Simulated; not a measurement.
## RbVF$_{3}$: settings compared

Run with:

```bash
dft run input.yaml --threads 1 --pin off --max-ram 2560MiB --backend cpu --events-out ev --progress --plain --runs-dir out
```

Input:

```yaml
crystal:
  lattice:
    - [4.212657, -0.022444, 0.012659]
    - [-0.022444, 4.082986, -0.056954]
    - [0.012659, -0.056954, 4.146227]
  atoms:
    - { symbol: Rb, position: [0.946926, 0.990729, 0.005575] }
    - { symbol: F, position: [0.527586, 0.467929, 0.954848] }
    - { symbol: F, position: [0.956153, 0.482848, 0.542161] }
    - { symbol: F, position: [0.513589, 0.991479, 0.484931] }
    - { symbol: V, position: [0.501669, 0.459976, 0.509366], spin: 2.0 }
kpoints:
  mp_grid: { grid: [4, 5, 4], shift: [0.0, 0.0, 0.0] }
magnetization:
  spin_polarized: true
scf:
  occupations: { method: tetrahedron }
hamiltonian:
  pseudopotentials: { kind: paw }
  xc: pbe
basis:
  ecutwfc: 420
output:
  forces: true
  stress: true
  eigenvalues: true
  write_density: true
  write_potential: true
  elf: true
  volumetric_format: npy
```

Origin of the cell: a strained cell with displaced atoms, so it need not be a known compound.

Output of this run (shortened):

```
Warning: output.forces, output.stress, relax.cell or npt_langevin: where a Kohn–Sham band that disperses or a degenerate level is filled in part under the method tetrahedron, the forces or th […]
band count auto-derived: 29 (N_el = 43.0; filled up to band 22; 28 by the electrons, moments and atoms)
Pseudopotentials: kind: paw
Pseudopotential: Rb, paw, valence charge 9, recommended cutoff 420 eV (normal), Rb.paw
Pseudopotential: F, paw, valence charge 7, recommended cutoff 420 eV (normal), F.paw
Pseudopotential: V, paw, valence charge 13, recommended cutoff 420 eV (normal), V.paw
Functional definition: PBE
  exchange = pbe_x(kappa = kappa, mu = beta*pi^2/3)
  correlation = pbe_c(beta = beta)
Crystal: 5 atoms, lattice volume = 71.300 Å³
Basis set: ecut = 420 eV, 1367 PW (Γ), exchange–correlation on 60×60×60 points (8 copies of the dense FFT grid, shifted against one another)
Bands: 29, of which v1, the nominal top of the filled ones, is band 22 counted from 1 (21 counted from 0)
[… 11 lines left out …]
Initial density: superposition of atomic densities (chi_scale 0.1, normalization cell, long waves kept (reshape's long-wave potential 0.00 eV rms))
Starting moments: Σ|m| = 2 μB on 1 of 5 sites
Functional: x = pbe(κ = 0.804, μ = 0.219515), c = pbe(β = 0.066725)
SCF iter   1: F=—  HF=-8618.524374 eV  Δρ=1.74e-1  dr2=7.38e1  dr2_m=6.87e-1  M=3.000 μB ∫|m|=3.095 μB
SCF iter   2: F=—  HF=-8608.888476 eV  Δρ=4.41e-2  dr2=2.19e0  dr2_m=3.42e-1  M=3.000 μB ∫|m|=3.046 μB  defer=150
SCF iter   3: F=—  HF=-8608.788586 eV  Δρ=2.27e-2  dr2=1.08e0  dr2_m=1.74e-2  M=3.000 μB ∫|m|=3.048 μB  defer=162
SCF iter   4: F=—  HF=-8608.616962 eV  Δρ=7.40e-3  dr2=5.82e-2  dr2_m=3.56e-3  M=3.000 μB ∫|m|=3.042 μB  defer=159
SCF iter   5: F=—  HF=-8608.677247 eV  Δρ=5.32e-3  dr2=3.39e-2  dr2_m=1.55e-3  M=3.000 μB ∫|m|=3.042 μB  defer=151
[… 2 lines left out …]
SCF iter   8: F=—  HF=-8608.742278 eV  Δρ=1.64e-4  dr2=5.31e-5  dr2_m=3.51e-7  M=3.000 μB ∫|m|=3.042 μB  defer=151
SCF iter   9: F=—  HF=-8608.742629 eV  Δρ=3.64e-5  dr2=2.92e-6  dr2_m=5.22e-8  M=3.000 μB ∫|m|=3.042 μB  defer=151
SCF iter  10: F=—  HF=-8608.742633 eV  Δρ=1.94e-5  dr2=5.30e-7  dr2_m=2.82e-8  M=3.000 μB ∫|m|=3.042 μB  defer=151
SCF iter  11: F=—  HF=-8608.742633 eV  Δρ=6.52e-6  dr2=1.07e-7  dr2_m=3.37e-10  M=3.000 μB ∫|m|=3.042 μB
SCF iter  12: F=-8608.742633 eV  HF=-8608.742633 eV  Δρ=3.63e-6  dr2=2.26e-8  dr2_m=8.47e-10  M=3.000 μB ∫|m|=3.042 μB
SCF 1 converged in 12 iterations: F = -8608.742633 eV  dr2 = 2.26e-8
this state was not tested for a lower state beside it, because cold or Methfessel-Paxton smearing, or corrected tetrahedra, fill the levels in a way that the test cannot read (fill_not_monotonic; see scf.lower_state_search)
SCF converged after 12 iterations
Magnetization: 3.0000 μB (23.0000 up, 20.0000 down)
Absolute magnetization: 3.0444 μB (∫|ρ↑−ρ↓|, with the PAW one-centre terms)
Spin contamination: 0.0038 ħ² per cell (⟨S²⟩ above its minimum at these occupations)
Per-site moments (μB) at R_I (Å): [(0.006158, 1.096365), (0.035637, 0.763336), (0.026610, 0.792558), (0.036438, 0.789585), (1.983916, 0.763336)]
Free energy (F): -8608.742633 eV
Harris-Foulkes:  -8608.742633 eV  (|F-HF|=7.32e-9)
Internal energy: -8608.742633 eV  (E = F + TS)
E sigma→0 (E₀):  -8608.742633 eV
Fermi energy:    10.050601 eV
--- Per-component energies (eV) ---
  E_band       = -347.905314
  E_kinetic    = 1155.078413
  E_local      = -3759.799460  (includes V_loc(G=0)·N_el)
  E_nonlocal   = 357.545477
  E_hartree    = 1475.706247
  E_xc         = -501.289821
  E_vxc        = -610.183418  (∫ρ·V_xc dr)
  E_paw        = -4338.885725  (= ΣΔE_a)
  E_vpaw       = -441.960359  (= ΣTr[D̂ρ^β])
  E_aug_tail   = 0.006522  (compensation charges beyond the density's cutoff)
  E_ewald      = -2997.104286
  E_smearing   = -0.000000  (= −TS)
  Σ components = -8608.742633   (vs F -8608.742633, Δ=0.00e0)
--- Forces (eV/Å), atoms counted from 1 ---
  atom   1  Rb     0.775628    -0.220167     0.025415
  atom   2  F     -0.617454     0.131858     3.061141
  atom   3  F      2.066881     0.002280    -0.511356
  atom   4  F     -0.397124    -1.701617     0.032266
  atom   5  V     -1.827935     1.787758    -2.607248
  max |Σ_I F_I| component: 2.19e-4 eV/Å
--- Stress (GPa, compression-positive) ---
        8.975883      -0.053491      -0.477970
       -0.053482      11.678037       1.149077
       -0.477972       1.149076      13.731415
  P = ⅓ Tr σ = 11.4618 GPa (114.618 kbar)
```

The same input was run again with these changes:

1. `hamiltonian.hubbard` default → { sites: [{ species: V, l: d, u_eff: 6.0 }], double_counting: fll }; `scf.lower_state_search` default → standard
2. `kpoints.mp_grid.grid` [4, 5, 4] → [3, 4, 3]; `accuracy` default → medium
3. `scf.n_extra_bands` default → 32; `hamiltonian.xc` pbe → pbesol

```tsv
run	end	SCF iterations	P (GPa)	max force component (eV/Å)	moment (μB)	ΔE(σ→0) (meV/atom)
base	converged	12	11.46	3.061	3.00	0
1	converged	19	15.41	3.810	3.00	–
2	converged	13	11.47	3.059	3.00	0.67
3	converged	11	6.74	2.812	3.00	–
```

Energies are compared only where functional, datasets, charge and starting cell are the same.

Caveats of the base run: forces and stress under tetrahedra may miss the slope of the energy; one start, so the magnetic state may not be the lowest.

Time of the base run: 12 s on 1 thread of Intel(R) Xeon(R) 6975P-C (Granite Rapids), on a shared host, peak memory 0.49 GiB, from the program's own first density.
